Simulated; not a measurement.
**Ag–Au: is Ag2Au on the hull?**

These are results of DFT PBE, scalar-relativistic, plane waves, PAW, not measurements. Settings: cutoff 420 eV, Γ-centred meshes spaced at most about 0.3 Å⁻¹, and about 0.25 Å⁻¹ or finer for metals (2π included), Gaussian smearing. No spin polarisation.

Formation energies are uncorrected and refer to the elements' standard structures at the same level.

All energies are static (0 K, no zero-point motion). These runs have no spin–orbit coupling, which can matter for Au.

The table holds the lowest structure computed at each composition within 0.1 eV/atom of the hull, and the phase in question; other known phases may be missing.

```csv
phase,form,source,x(Au),ΔE_f (eV/atom)
Ag,element,-,0.0000,-0.005
Ag3Au,"Cu3Au (L1_2) type, Pm-3m",Materials Project,0.2500,-0.047
Ag2Au,P6/mmm,invented,0.3333,?
AgAu,"CuAu (L1_0) type, P4/mmm",invented,0.5000,-0.062
AgAu2,Immm,invented,0.6667,-0.050
AgAu3,"Cu3Au (L1_2) type, Pm-3m",Materials Project,0.7500,-0.046
Au,element,-,1.0000,-0.003
```

The lowest database cells of Ag (-0.005) and Au (-0.003) lie slightly below the reference, hence the non-zero entries.

Problem. Below what formation energy would Ag2Au be stable against the other rows?

Solution. The lowest mixture at x = 0.3333 joins Ag3Au (x = 0.2500) and AgAu (x = 0.5000). The lever rule gives a share t = (0.3333 − 0.2500)/(0.5000 − 0.2500) = 0.333 of the atoms in AgAu, so the tie line stands at -0.047 + 0.333 × (-0.062 − (-0.047)) = -0.052 eV/atom.

Problem. Does it get there?

Solution. The cell (P6/mmm; a = 4.726 Å, c = 2.808 Å) has 0.019 eV/atom, 71 meV/atom above the line. So it would part into Ag3Au and AgAu at 0 K.
